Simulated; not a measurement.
Method: DFT PBE, scalar-relativistic, plane waves, PAW. All cells share a 420 eV cutoff and Γ-centred k meshes spaced about 0.3 Å⁻¹ or finer (0.25 for metals, 2π included). No spin polarisation.

All energies are static (0 K, no zero-point motion).

Two forms of Nb2SiO3 were relaxed alike.

A.

```cif
data_structure
_symmetry_space_group_name_H-M 'I4/mmm'
_symmetry_Int_Tables_number 139
_cell_length_a 2.7886
_cell_length_b 2.7886
_cell_length_c 16.7652
_cell_angle_alpha 90.000
_cell_angle_beta 90.000
_cell_angle_gamma 90.000
_cell_volume 130.37
loop_
_atom_site_label
_atom_site_type_symbol
_atom_site_symmetry_multiplicity
_atom_site_Wyckoff_symbol
_atom_site_fract_x
_atom_site_fract_y
_atom_site_fract_z
_atom_site_occupancy
Nb1 Nb 4 e 0.00000 0.00000 0.31769 1
Si1 Si 2 a 0.00000 0.00000 0.00000 1
O1 O 4 e 0.50000 0.50000 0.39934 1
O2 O 2 b 0.50000 0.50000 0.00000 1
```

B.

```cif
data_structure
_symmetry_space_group_name_H-M 'Pc'
_symmetry_Int_Tables_number 7
_cell_length_a 5.3583
_cell_length_b 5.3346
_cell_length_c 5.3137
_cell_angle_alpha 90.000
_cell_angle_beta 97.117
_cell_angle_gamma 90.000
_cell_volume 150.72
loop_
_atom_site_label
_atom_site_type_symbol
_atom_site_symmetry_multiplicity
_atom_site_Wyckoff_symbol
_atom_site_fract_x
_atom_site_fract_y
_atom_site_fract_z
_atom_site_occupancy
Nb1 Nb 2 a 0.33493 0.08011 0.71157 1
Nb2 Nb 2 a 0.73815 0.71014 0.80656 1
Si1 Si 2 a 0.28140 0.54865 0.54836 1
O1 O 2 a 0.06404 0.90299 0.87324 1
O2 O 2 a 0.94053 0.54204 0.53566 1
O3 O 2 a 0.64094 0.99252 0.52461 1
```

Question: Which form is favoured at zero pressure, and by what margin per atom?

Answer: B is lower, by 175 meV/atom. A has space group I4/mmm (No. 139), 10.9 Å³/atom and no gap on its mesh; B has space group Pc (No. 7), 12.6 Å³/atom and no gap. Counting O atoms around Nb and Si (those within 1.25 times the shortest such distance or 1.15 times the sum of covalent radii, 1.27 where that leaves under three; a plus sign parts nearer from farther groups; a slash parts the counts of unlike sites), A has Nb 4, Si 2+4 and B has Nb 4/5, Si 1. The lower one is the more open, so pressure narrows the difference. In A, around Nb lie 4 O at 2.40 Å, 4 Nb at 2.79 Å, 4 Nb at 3.01 Å and 1 O at 3.06 Å; Si is surrounded by 2 O at 1.69 Å and 4 O at 1.97 Å; around O on a site of symmetry 4mm lie 1 Si at 1.69 Å and 4 Nb at 2.40 Å; 1 more site not described. In B, Nb on its first site is surrounded by 4 O at 2.01–2.22 Å, 2 Si at 2.65–2.71 Å, 3 Nb at 2.79–2.92 Å and 1 Si at 2.97 Å; Si is surrounded by 1 O at 1.82 Å, 3 Nb at 2.65–2.79 Å, 2 Si at 2.71 Å, 1 O at 2.79 Å, 1 O at 2.90 Å, 1 Nb at 2.97 Å and 1 O at 3.07 Å; O on its first site has 2 Nb at 2.01–2.02 Å and 1 Nb at 2.17 Å; 3 more sites not described. Both come from trial cells of a structure search.

With atoms moved at random, B came back. A had no clear such test and can be a saddle point.

Wall time of the runs, where recorded: PBE cell relaxation (2 runs, 6 to 12 atoms), 2.1 to 2.6 min each on one thread; PBE phonon run, 5.8 min on 3 threads. They ran on AMD EPYC 9R45 (Zen 5). Launch command of the longest: `dft run input.yaml --threads 3 --pin off --max-ram 7680MiB --backend cpu --events-out ev --progress --plain --runs-dir out`. The times give a sense of scale, and aren't a controlled comparison. The hosts were shared, and the program was a development build.
